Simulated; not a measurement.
# Hf: a slab and its surfaces, (0001), 6 layers, part 2 of 3

What do the surfaces of Hf (0001), 6 layers cost, and how tightly do they hold an electron? Methods of the runs shown: LAPW. Companion runs by PAW are cited. Its runs: bulk in the slab's orientation (LAPW); the reference run (LAPW); atoms relaxed (LAPW); vacuum of 13 Å (LAPW).

DFT PBE; a cell built from a prototype (hcp type), not taken from measurement. The steps go on from the part before.

## 4. Slab as cut, LAPW

input.yaml

```yaml
crystal:
  lattice:
    - [3.2032284319, 0.0, 0.0]
    - [-1.6016142159, 2.7740771961, 0.0]
    - [0.0, 0.0, 28.6824]
  atoms:
    - { symbol: Hf, position: [0.833333333, 0.166666667, 0.2789166112] }
    - { symbol: Hf, position: [0.166666667, 0.833333333, 0.3673499667] }
    - { symbol: Hf, position: [0.833333333, 0.166666667, 0.4557833222] }
    - { symbol: Hf, position: [0.166666667, 0.833333333, 0.5442166778] }
    - { symbol: Hf, position: [0.833333333, 0.166666667, 0.6326500333] }
    - { symbol: Hf, position: [0.166666667, 0.833333333, 0.7210833888] }
kpoints:
  mp_grid: { grid: [12, 12, 1] }
scf:
  occupations: { method: fermi_dirac, width: 0.1 }
hamiltonian:
  xc: pbe
  pseudopotentials: { kind: all_electron, lapw: { basis_error: 0.001 } }
output:
  forces: true
  stress: true
  eigenvalues: true
  populations: true
  dos: { projected: true, de: 0.2, e_range: [-14, 8] }
efield:
  axis: 3
  amplitude: 0
  dipole_correction: true
```

On the command line:

```bash
> dft run input.yaml --threads 2 --pin off --max-ram 4096MiB --backend cpu --events-out ev --progress --plain --runs-dir out
```

Output:

```text
Hf: projections on atomic orbitals take those of the free atom 1s2 2s2 2p6 3s2 3p6 3d10 4s2 4p6 4d10 4f14 5s2 5p6 5d2 6s2, of charge +0.00 (hamiltonian.pseudopotentials.projection_atoms)
LAPW: plane waves up to 7.426 Å⁻¹, error target 1.0e-3 eV per atom; small_component_spin mean_spin; Hf in spheres of 1.570 Å, 36 of its electrons in bands, Dirac shells []
Engine: dft
Pseudopotentials: kind: all_electron
Pseudopotential: Hf, LAPW, valence charge 36, Koelling and Harmon's equation, gaussian nucleus
Functional definition: PBE
  parameter kappa = 0.804
  parameter beta = 0.06672455060314922
  exchange = pbe_x(kappa = kappa, mu = beta*pi^2/3)
  correlation = pbe_c(beta = beta)
Crystal: 6 atoms, lattice volume = 254.872 Å³
Basis set: ecut = 210.09840583654932 eV, 1771 PW (Γ), exchange–correlation at level 2
Bands: 130, of which v1, the nominal top of the filled ones, is band 108 counted from 1 (107 counted from 0)
Symmetry: 6 space group operations
k-points: 19 of 144 (time reversal used)
Non-local potential: Hf, projectors of the file, none
Initial density: superposition of atomic densities (neutral atoms: chi_scale 0, normalization atom)
Initial wavefunctions: plane waves of lowest kinetic energy (no species holds an atomic orbital)
Functional: x = pbe(κ = 0.804, μ = 0.2195149727645171), c = pbe(β = 0.06672455060314922)
iter 1 solved again at ethr=3.28e-2 eV; its pass at ethr=1.00e-1 eV (dr2=7.09e1 eV) is discarded
SCF iter   1: F=—  HF=-2461502.290928 eV  |F-HF|=—  |Δ(HF+E_count)|=         —  Δρ=2.89e-2  dr2=7.09e1  ethr=3.28e-2  p=0.000 e·Å  D=2.09e-13 V/Å  ΔV_dip=-0.00 eV  dr2_dipole=1.23e-12  V_vac-E_F(+/−)=6.73/6.73 eV  ⟨swp⟩=2.0  Hψ=14618  notcnv=0
efield: sawtooth ramp at fractional position 0.9500 (placed from the atoms, in the widest stretch of the axis that holds none; the zero of the levels goes with the place), width 0.1000; the density the first Hamiltonian is built on has a dipole p = -0.000 e·Å; the dipole correction subtracts the counter field D = -4.65e-14 V/Å, which shifts the + side's vacuum level by +0.00 eV against the − side's; the planar-averaged density in the ramp window peaks in size at 8.8e-6 e/Å³
preconditioner: auto → LDOS  [metal: Δε(μ)=0.025 eV  Ē_g=17.533 eV  σ=0.100 eV  W_gap=0.06  n_scr=102 (ndim 8)  ℏωp=27.9 eV  f_vac=0.444  D(μ)=7.83/eV (n_scr^D=50)  β→1.0]
SCF iter   2: F=—  HF=-2461501.401540 eV  |F-HF|=—  |Δ(HF+E_count)|=   8.89e-1  Δρ=2.39e-2  dr2=3.34e1  ethr=3.28e-2  p=0.000 e·Å  D=2.78e-7 V/Å  ΔV_dip=-0.00 eV  dr2_dipole=1.62e-9  V_vac-E_F(+/−)=3.13/3.13 eV  ⟨swp⟩=2.0  Hψ=7156  notcnv=0
iter 3 solved again at ethr=2.26e-4 eV; its pass at ethr=1.54e-2 eV (dr2=4.89e-1 eV) is discarded
SCF iter   3: F=—  HF=-2461499.546129 eV  |F-HF|=—  |Δ(HF+E_count)|=    1.86e0  Δρ=5.36e-3  dr2=4.90e-1  ethr=2.26e-4  p=-0.000 e·Å  D=-1.23e-8 V/Å  ΔV_dip=0.00 eV  dr2_dipole=5.43e-12  V_vac-E_F(+/−)=4.48/4.48 eV  ⟨swp⟩=2.0  Hψ=12294  notcnv=0
SCF iter   4: F=—  HF=-2461499.557257 eV  |F-HF|=—  |Δ(HF+E_count)|=         —  Δρ=2.79e-3  dr2=2.77e-2  ethr=2.26e-4  p=-0.000 e·Å  D=-1.15e-6 V/Å  ΔV_dip=0.00 eV  dr2_dipole=5.04e-13  V_vac-E_F(+/−)=4.54/4.54 eV  ⟨swp⟩=2.0  Hψ=7494  notcnv=0
the basis was enlarged: its passes take 1.9 MiB over the memory plan, 2 of 2 planned eigensolver slots
SCF iter   5: F=—  HF=-2461499.550115 eV  |F-HF|=—  |Δ(HF+E_count)|=   7.14e-3  Δρ=1.61e-3  dr2=2.22e-2  ethr=1.28e-5  p=-0.000 e·Å  D=-5.23e-7 V/Å  ΔV_dip=0.00 eV  dr2_dipole=8.20e-12  V_vac-E_F(+/−)=4.46/4.46 eV  ⟨swp⟩=2.1  Hψ=7488  notcnv=0
SCF iter   6: F=—  HF=-2461499.549463 eV  |F-HF|=—  |Δ(HF+E_count)|=   6.52e-4  Δρ=6.77e-4  dr2=6.43e-3  ethr=1.03e-5  p=-0.000 e·Å  D=-4.65e-7 V/Å  ΔV_dip=0.00 eV  dr2_dipole=3.46e-11  V_vac-E_F(+/−)=4.42/4.42 eV  ⟨swp⟩=2.1  Hψ=7490  notcnv=0
SCF iter   7: F=—  HF=-2461499.549563 eV  |F-HF|=—  |Δ(HF+E_count)|=   9.98e-5  Δρ=2.26e-4  dr2=2.66e-4  ethr=2.98e-6  p=-0.000 e·Å  D=-3.43e-7 V/Å  ΔV_dip=0.00 eV  dr2_dipole=1.02e-11  V_vac-E_F(+/−)=4.40/4.40 eV  ⟨swp⟩=2.1  Hψ=7489  notcnv=0
SCF iter   8: F=—  HF=-2461499.549627 eV  |F-HF|=—  |Δ(HF+E_count)|=   6.41e-5  Δρ=9.27e-5  dr2=1.18e-4  ethr=1.23e-7  p=-0.000 e·Å  D=-1.96e-7 V/Å  ΔV_dip=0.00 eV  dr2_dipole=1.47e-13  V_vac-E_F(+/−)=4.38/4.38 eV  ⟨swp⟩=3.0  Hψ=7638  notcnv=0
SCF iter   9: F=—  HF=-2461499.549640 eV  |F-HF|=—  |Δ(HF+E_count)|=   1.25e-5  Δρ=3.76e-5  dr2=3.33e-5  ethr=5.46e-8  p=-0.000 e·Å  D=-7.01e-8 V/Å  ΔV_dip=0.00 eV  dr2_dipole=5.54e-13  V_vac-E_F(+/−)=4.36/4.37 eV  ⟨swp⟩=3.0  Hψ=7786  notcnv=0
SCF iter  10: F=—  HF=-2461499.549640 eV  |F-HF|=—  |Δ(HF+E_count)|=   6.99e-7  Δρ=1.82e-5  dr2=3.00e-6  ethr=1.54e-8  p=-0.000 e·Å  D=-3.38e-8 V/Å  ΔV_dip=0.00 eV  dr2_dipole=3.22e-13  V_vac-E_F(+/−)=4.36/4.36 eV  ⟨swp⟩=2.6  Hψ=7532  notcnv=0
SCF iter  11: F=—  HF=-2461499.549642 eV  |F-HF|=—  |Δ(HF+E_count)|=   1.42e-6  Δρ=8.31e-6  dr2=8.32e-7  ethr=1.39e-9  p=-0.000 e·Å  D=-1.13e-8 V/Å  ΔV_dip=0.00 eV  dr2_dipole=2.70e-14  V_vac-E_F(+/−)=4.36/4.36 eV  ⟨swp⟩=3.0  Hψ=7791  notcnv=0
SCF iter  12: F=-2461499.549641 eV  HF=-2461499.549641 eV  |F-HF|=3.45e-8  |Δ(HF+E_count)|=   3.52e-7  Δρ=5.34e-6  dr2=9.63e-8  ethr=3.85e-10  p=-0.000 e·Å  D=-5.52e-9 V/Å  ΔV_dip=0.00 eV  dr2_dipole=4.49e-15  V_vac-E_F(+/−)=4.35/4.36 eV  ⟨swp⟩=3.0  Hψ=7605  notcnv=0
SCF 1 converged in 12 iterations: F = -2461499.549641 eV  dr2 = 9.63e-8
SCF converged after 12 iterations
Free energy (F): -2461499.549641 eV
Harris-Foulkes:  -2461499.549641 eV  (|F-HF|=3.45e-8)
Internal energy: -2461499.284394 eV  (E = F + TS)
E sigma→0 (E₀):  -2461499.417017 eV
Entropy (-TS):   -0.265248 eV (-44.208 meV/atom)
Fermi energy:    8.696155 eV
Dipole field:    D = -0.000000 V/Å  (p = -0.000000 e·Å, saw-weighted, corrected)
Work function:   Φ+ = 4.3550 eV   Φ− = 4.3551 eV
Levels:          The Fermi level and band energies are counted from a zero that moves with the ramp; work functions are not
--- Per-component energies (eV) ---
  E_band       = -13100.264753
  E_kinetic    = 2738865.321669
  E_xc         = -50487.113601
  E_efield     = 0.000000  (sawtooth field / dipole correction)
  E_electrostatic = -5149877.492461  (all electrons and nuclei)
  E_smearing   = -0.265248  (= −TS)
  E_closure    = 0.000000  (closes the sum)
  E_atoms      = -2461457.526180  (free atoms, spherical and without spin; not in F)
  Σ components = -2461499.549641   (vs F -2461499.549641, Δ=0.00e0)
  Basis errors (estimates in eV, not in F): energy 2.7e-4 per atom: plane waves 2.4e-4 (1.3e-4 summed), levels above the bands 4.9e-23, relativity 6.5e-8, radial functions 3.1e-5, core shells 1.6e-7; eigenvalues (radial functions only) 6.5e-7; not estimated: angular momenta, meshes, grids; target (lapw.basis_error) 1.0e-3; muffin-tin radii Hf 1.570 Å
--- Forces (eV/Å), atoms counted from 1 ---
  atom   1  Hf     0.00000000    -0.00000000     0.57236023
  atom   2  Hf    -0.00000000     0.00000000    -0.68298626
  atom   3  Hf    -0.00000000    -0.00000000     0.12086501
  atom   4  Hf     0.00000000     0.00000000    -0.12086493
  atom   5  Hf     0.00000000    -0.00000000     0.68298659
  atom   6  Hf    -0.00000000     0.00000000    -0.57236068
  max |Σ_I F_I| component: 4.93e-8 eV/Å
--- Stress (GPa, compression-positive) ---
       -1.375562       0.000000      -0.000000
        0.000000      -1.375562       0.000000
       -0.000000       0.000000      -1.486529
  P = ⅓ Tr σ = -1.4126 GPa (-14.126 kbar)
--- Band table (eV; the first three rows and the last of 19) ---
  k-point 0: bands = ["-192.9950", "-192.9950", "-192.9881", "-192.9881", "-192.9881", "-192.9881", "-192.9587", "-192.9587", "-192.9587", "-192.9587", "-192.6183", "-192.6183", "-192.6183", "-192.6183", "-192.6142", "-192.6142", "-192.5914", "-192.5914", "-192.5914", "-192.5914", "-192.5691", "-192.5691", "-192.5691", "-192.5691", "-192.5647", "-192.5647", "-192.5555", "-192.5555", "-192.5555", "-192.5555", "-53.5186", "-53.5186", "-53.1796", "-53.1491", "-53.1091", "-53.1052", "-22.3735", "-22.3549", "-22.1744", "-21.9167", "-21.8463", "-21.8463", "-21.8463", "-21.8463", "-21.6605", "-21.5732", "-21.5732", "-21.5283", "-21.5283", "-21.5123", "-21.4835", "-21.4835", "-21.4658", "-21.4658", "-3.5178", "-3.5178", "-3.4841", "-3.4841", "-3.4841", "-3.4841", "-3.4823", "-3.4823", "-3.4810", "-3.4810", "-3.4810", "-3.4810", "-3.4077", "-3.4077", "-3.1560", "-3.1392", "-3.1354", "-3.1354", "-3.1350", "-3.1350", "-3.1247", "-3.1198", "-3.1115", "-3.1115", "-3.1016", "-3.1016", "-3.0933", "-3.0917", "-3.0790", "-3.0789", "-3.0720", "-3.0720", "-3.0679", "-3.0679", "-3.0537", "-3.0537", "-3.0519", "-3.0519", "-3.0488", "-3.0471", "-3.0170", "-3.0170", "1.5916", "2.1629", "2.9532", "3.8346", "4.5702", "4.9602", "8.6151", "8.6289", "8.9608", "9.0372", "9.2643", "9.6064", "9.7666", "9.7666", "9.7756", "9.7756", "9.9122", "9.9122", "9.9946", "9.9946", "10.0268", "10.2807", "10.2807", "10.5896", "10.5896", "11.6301", "11.6301", "12.2197", "12.2197", "12.7039", "12.9033", "12.9033", "12.9905", "13.5544"]
  k-point 1: bands = ["-192.9950", "-192.9950", "-192.9881", "-192.9881", "-192.9881", "-192.9881", "-192.9587", "-192.9587", "-192.9587", "-192.9587", "-192.6183", "-192.6183", "-192.6183", "-192.6183", "-192.6142", "-192.6142", "-192.5914", "-192.5914", "-192.5914", "-192.5914", "-192.5691", "-192.5691", "-192.5691", "-192.5691", "-192.5647", "-192.5647", "-192.5555", "-192.5555", "-192.5555", "-192.5555", "-53.5163", "-53.5163", "-53.1766", "-53.1468", "-53.1070", "-53.1034", "-22.3620", "-22.3462", "-22.1673", "-21.9307", "-21.8863", "-21.8730", "-21.8553", "-21.8553", "-21.6732", "-21.6074", "-21.5849", "-21.5525", "-21.5378", "-21.5372", "-21.5000", "-21.4957", "-21.4910", "-21.4717", "-3.5164", "-3.5164", "-3.4857", "-3.4857", "-3.4839", "-3.4839", "-3.4819", "-3.4819", "-3.4803", "-3.4803", "-3.4792", "-3.4792", "-3.4116", "-3.4116", "-3.1543", "-3.1380", "-3.1361", "-3.1347", "-3.1344", "-3.1334", "-3.1215", "-3.1175", "-3.1124", "-3.1113", "-3.1034", "-3.1012", "-3.0902", "-3.0888", "-3.0777", "-3.0776", "-3.0725", "-3.0710", "-3.0687", "-3.0672", "-3.0560", "-3.0551", "-3.0542", "-3.0533", "-3.0515", "-3.0501", "-3.0208", "-3.0208", "1.7966", "2.3617", "3.1470", "4.0310", "4.7765", "5.1693", "8.4961", "8.5668", "8.7672", "8.9736", "9.0440", "9.4412", "9.4876", "9.6217", "9.6546", "9.9130", "9.9178", "9.9360", "10.0958", "10.1556", "10.1706", "10.3205", "10.4386", "10.4559", "10.7641", "11.4142", "11.4776", "12.0884", "12.1144", "12.7900", "12.8382", "12.8430", "13.1943", "13.5389"]
  k-point 2: bands = ["-192.9950", "-192.9950", "-192.9881", "-192.9881", "-192.9881", "-192.9881", "-192.9587", "-192.9587", "-192.9587", "-192.9587", "-192.6183", "-192.6183", "-192.6183", "-192.6183", "-192.6142", "-192.6142", "-192.5914", "-192.5914", "-192.5914", "-192.5914", "-192.5691", "-192.5691", "-192.5691", "-192.5691", "-192.5647", "-192.5647", "-192.5555", "-192.5555", "-192.5555", "-192.5555", "-53.5099", "-53.5099", "-53.1681", "-53.1406", "-53.1013", "-53.0985", "-22.3316", "-22.3232", "-22.1491", "-22.0096", "-21.9896", "-21.9129", "-21.8798", "-21.8798", "-21.7359", "-21.6955", "-21.6213", "-21.6159", "-21.6104", "-21.5646", "-21.5638", "-21.5163", "-21.5118", "-21.4884", "-3.5128", "-3.5128", "-3.4910", "-3.4910", "-3.4847", "-3.4847", "-3.4829", "-3.4829", "-3.4771", "-3.4771", "-3.4704", "-3.4704", "-3.4216", "-3.4216", "-3.1505", "-3.1392", "-3.1370", "-3.1330", "-3.1296", "-3.1284", "-3.1158", "-3.1129", "-3.1106", "-3.1105", "-3.1071", "-3.1004", "-3.0816", "-3.0808", "-3.0763", "-3.0755", "-3.0714", "-3.0694", "-3.0687", "-3.0659", "-3.0630", "-3.0620", "-3.0614", "-3.0603", "-3.0542", "-3.0534", "-3.0307", "-3.0305", "2.3799", "2.9218", "3.6832", "4.5645", "5.3354", "5.7327", "8.0737", "8.1842", "8.4652", "8.5490", "8.7636", "8.9546", "8.9984", "9.2705", "9.5779", "9.7122", "10.0281", "10.0636", "10.2943", "10.3265", "10.5209", "10.6238", "10.6473", "10.8340", "11.0910", "11.2159", "11.3450", "11.9830", "11.9899", "12.7371", "12.7951", "13.1810", "13.4989", "13.5581"]
  k-point 18: bands = ["-192.9950", "-192.9950", "-192.9881", "-192.9881", "-192.9881", "-192.9881", "-192.9587", "-192.9587", "-192.9587", "-192.9587", "-192.6183", "-192.6183", "-192.6183", "-192.6183", "-192.6142", "-192.6142", "-192.5914", "-192.5914", "-192.5914", "-192.5914", "-192.5691", "-192.5691", "-192.5691", "-192.5691", "-192.5647", "-192.5647", "-192.5555", "-192.5555", "-192.5555", "-192.5555", "-53.4793", "-53.4793", "-53.1188", "-53.1188", "-53.0749", "-53.0749", "-22.2530", "-22.2530", "-22.2321", "-22.2319", "-22.2270", "-22.2270", "-22.0466", "-22.0466", "-22.0102", "-21.9246", "-21.8963", "-21.8963", "-21.8381", "-21.7883", "-21.7073", "-21.7073", "-21.6178", "-21.6178", "-3.5028", "-3.5028", "-3.5019", "-3.5019", "-3.4931", "-3.4931", "-3.4735", "-3.4735", "-3.4731", "-3.4731", "-3.4699", "-3.4699", "-3.4262", "-3.4262", "-3.1455", "-3.1322", "-3.1322", "-3.1250", "-3.1227", "-3.1227", "-3.1217", "-3.1121", "-3.1121", "-3.1046", "-3.1046", "-3.1044", "-3.0796", "-3.0796", "-3.0774", "-3.0774", "-3.0759", "-3.0739", "-3.0666", "-3.0666", "-3.0650", "-3.0650", "-3.0642", "-3.0631", "-3.0583", "-3.0583", "-3.0364", "-3.0364", "6.7464", "6.9533", "6.9533", "6.9915", "6.9915", "7.0203", "7.2491", "7.3205", "7.3452", "7.6631", "7.6631", "8.5816", "8.5816", "8.8425", "8.8425", "8.8697", "8.8705", "9.1428", "9.1428", "10.7746", "10.9126", "11.4470", "12.4249", "12.4249", "12.4522", "13.6711", "13.8647", "13.8647", "13.9947", "13.9947", "14.3976", "14.3976", "14.7821", "14.7821"]
--- Löwdin populations: 6 sites ---
  site symbol       q [e]
     0     Hf     71.9193
     1     Hf     71.9044
     2     Hf     71.9366
     3     Hf     71.9366
     4     Hf     71.9044
     5     Hf     71.9193
  spilling = 0.001110 (of n_electrons = 432.000000)
```

Run time: 5.5 min. Hardware: 2 threads of AMD EPYC 7R43 (Zen 3), shared host; peak memory 1.1 GiB.

This run gives: no gap; largest force 0.683 eV/Å; work function 4.35 eV.

## 5. Atoms relaxed, LAPW

input.yaml

```yaml
crystal:
  lattice:
    - [3.2032284319, 0.0, 0.0]
    - [-1.6016142159, 2.7740771961, 0.0]
    - [0.0, 0.0, 28.6824]
  atoms:
    - { symbol: Hf, position: [0.8333333333, 0.1666666667, 0.2824220934] }
    - { symbol: Hf, position: [0.1666666667, 0.8333333333, 0.3653207767] }
    - { symbol: Hf, position: [0.8333333333, 0.1666666667, 0.4565497386] }
    - { symbol: Hf, position: [0.1666666667, 0.8333333333, 0.5434502674] }
    - { symbol: Hf, position: [0.8333333333, 0.1666666667, 0.6346792221] }
    - { symbol: Hf, position: [0.1666666667, 0.8333333333, 0.7175779018] }
kpoints:
  mp_grid: { grid: [12, 12, 1] }
scf:
  occupations: { method: fermi_dirac, width: 0.1 }
hamiltonian:
  xc: pbe
  pseudopotentials: { kind: all_electron, lapw: { basis_error: 0.001 } }
output:
  forces: true
  stress: true
  eigenvalues: true
relax:
  f_tol: 0.01
  max_steps: 12
efield:
  axis: 3
  amplitude: 0
  dipole_correction: true
```

On the command line:

```bash
> dft run input.yaml --threads 2 --pin off --max-ram 4096MiB --backend cpu --events-out ev --progress --plain --runs-dir out
```

Output, cut to the lines that bear on the results:

```text
[...]
LAPW: plane waves up to 8.171 Å⁻¹, error target 1.0e-3 eV per atom; small_component_spin mean_spin; Hf in spheres of 1.461 Å, 36 of its electrons in bands, Dirac shells []
[...]
Pseudopotentials: kind: all_electron
Pseudopotential: Hf, LAPW, valence charge 36, Koelling and Harmon's equation, gaussian nucleus
Functional definition: PBE
[...]
Crystal: 6 atoms, lattice volume = 254.872 Å³
[...]
  atom   3  Hf    -0.00000000    -0.00000000     0.00028543
  atom   4  Hf     0.00000000     0.00000000    -0.00028614
  atom   5  Hf    -0.00000000    -0.00000000    -0.00881890
  atom   6  Hf     0.00000000     0.00000000     0.00351339
[...]
--- Stress (GPa, compression-positive) ---
       -0.680592       0.000000      -0.000000
        0.000000      -0.680592       0.000000
       -0.000000       0.000000      -0.012697
  P = ⅓ Tr σ = -0.4580 GPa (-4.580 kbar)
--- Band table (eV; the first three rows and the last of 19) ---
```

## 6. More of the same log: atoms relaxed, LAPW

The log, continued, cut to the lines that bear on the results:

```text
[...]
--- Relaxed structure (2 steps of the walk, 2 accepted, 0 SCFs on fresh bases) ---
  F+E_penalty+E_count = -2461499.66072324 eV   max|allowed force component| = 8.819e-3 eV/Å
  atoms:
    - { symbol: Hf, position: [0.8333333333333335, 0.1666666666666667, 0.2824220934000001] }
    - { symbol: Hf, position: [0.1666666666666667, 0.8333333333333334, 0.36532077670000007] }
    - { symbol: Hf, position: [0.8333333333333335, 0.1666666666666667, 0.45654973860000003] }
    - { symbol: Hf, position: [0.1666666666666667, 0.8333333333333334, 0.5434502674000001] }
    - { symbol: Hf, position: [0.8333333333333335, 0.1666666666666667, 0.6346792221000002] }
    - { symbol: Hf, position: [0.1666666666666667, 0.8333333333333334, 0.7175779018000001] }
```

Run time: 10 min. Hardware: 2 threads of AMD EPYC 7R43 (Zen 3), shared host; peak memory 1.2 GiB.

The steps of the relaxation:

| step | energy from step 1 (eV/cell) | largest force component (eV/Å) |
| --- | --- | --- |
| 1 | 0.0000 | 0.0079 |
| 2 | 0.0000 | 0.0088 |

Step 1 is the start. Step 2 solves the same geometry again.

Result: no gap; largest force 0.009 eV/Å; work function 4.33 eV.

(Part 2 of 3 ends here.)
